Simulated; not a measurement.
Computed with an electronic-structure code, DFT PBE, scalar-relativistic, plane waves, PAW. All cells share a 420 eV cutoff and Γ-centred k meshes spaced at most about 0.3 Å⁻¹ (about 0.25 or finer for metals, 2π included). Spin is collinear in cells that carry moments; the others ran without spin or lost their moments.

Each guess is relaxed in cell and atoms at zero pressure, on a coarse mesh first where it starts far from rest and then on a converged one. The steps can't lower the symmetry of the start, but it can rise. Energies are static (0 K, no zero-point motion).

Two unrelaxed guesses for Al3VF:

Guess 1. (collinear spin from parallel moments)

Space group Pm-3m (No. 221). a = 3.883 Å, b = 3.883 Å, c = 3.883 Å, α = 90.00°, β = 90.00°, γ = 90.00°
```csv
atom,site,symmetry,x,y,z
Al,3d,4/mm.m,0.5000,0.0000,0.0000
V,1a,m-3m,0.0000,0.0000,0.0000
F,1b,m-3m,0.5000,0.5000,0.5000
```

Guess 2. (collinear spin from parallel moments)

Space group Pm-3m (No. 221). a = 3.883 Å, b = 3.883 Å, c = 3.883 Å, α = 90.00°, β = 90.00°, γ = 90.00°
```
atom  site  symmetry       x       y       z
  Al    3d    4/mm.m  0.5000  0.0000  0.0000
   V    1b      m-3m  0.5000  0.5000  0.5000
   F    1a      m-3m  0.0000  0.0000  0.0000
```

**Question.** Where do they end, and which end is lower?

**Answer.** Guess 2 ends lower, by 0.61 eV/atom. Guess 1: Pm-3m at 11.7 Å³/atom → Pm-3m (antiperovskite type) at 24.5 Å³/atom; Guess 2: Pm-3m at 11.7 Å³/atom → Pm-3m (antiperovskite type) at 14.6 Å³/atom. Counting Al or V atoms around F (for each partner element, those within 1.25 times its shortest distance or 1.15 times the sum of covalent radii, where it is the nearest in units of that sum or under 1.3; the shortest distance is added where it is long for a bond), the end of guess 1 has F 12 from 3.5 Å and the end of guess 2 has F 6. End of guess 1. Conventional cell: a = 4.969 Å. Al is surrounded by 2 V at 2.48 Å, 4 F at 3.51 Å and 8 Al at 3.51 Å; around V lie 6 Al at 2.48 Å; F has 12 Al at 3.51 Å (long contacts). End of guess 2. Conventional cell: a = 4.177 Å. Al is surrounded by 2 F at 2.09 Å, 4 V at 2.95 Å and 8 Al at 2.95 Å; V has 12 Al at 2.95 Å; F is surrounded by 6 Al at 2.09 Å.

Ends held by symmetry can be saddle points. Neither end is the lowest form computed: that has space group Immm (No. 71) and lies 85 meV/atom below the better end. No Hubbard U is applied to the 3d shell of V. The magnetic state reached may not be the lowest. Some candidate types were left out of the draw beforehand, so a known form may be missing.
